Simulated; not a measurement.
## Equation of state of carbon, bcc

Computed with an electronic-structure code, DFT, PBE, plane waves (420 eV) with PAW, scalar-relativistic.

The cell is scaled uniformly from the relaxed one, with fractional coordinates and shape fixed. Energies are extrapolated to zero smearing, pressures are those at the given smearing. Magnetic state: spin not included.

```json
{"V (Å³/atom)": "5.890", "E − E₀ (meV/atom)": "66.4", "P (GPa)": "30.34"}
{"V (Å³/atom)": "6.157", "E − E₀ (meV/atom)": "26.5", "P (GPa)": "17.90"}
{"V (Å³/atom)": "6.425", "E − E₀ (meV/atom)": "5.5", "P (GPa)": "7.76"}
{"V (Å³/atom)": "6.693", "E − E₀ (meV/atom)": "0.0", "P (GPa)": "-0.43"}
{"V (Å³/atom)": "6.961", "E − E₀ (meV/atom)": "6.8", "P (GPa)": "-7.01"}
{"V (Å³/atom)": "7.228", "E − E₀ (meV/atom)": "23.5", "P (GPa)": "-12.21"}
{"V (Å³/atom)": "7.496", "E − E₀ (meV/atom)": "47.8", "P (GPa)": "-16.28"}
```

Problem. Fit a third-order Birch-Murnaghan equation.

Solution. V₀ = 6.67 Å³/atom, B₀ = 186 GPa, B₀′ = 4.5.

Timing: 7 timed runs behind this (PBE equation of state) took 1.9 to 3.3 s of wall time each (median 2.1 s), on one thread of Intel Xeon Platinum 8259CL (Skylake/Cascade Lake). The hosts were shared with other jobs. The program was a development build.
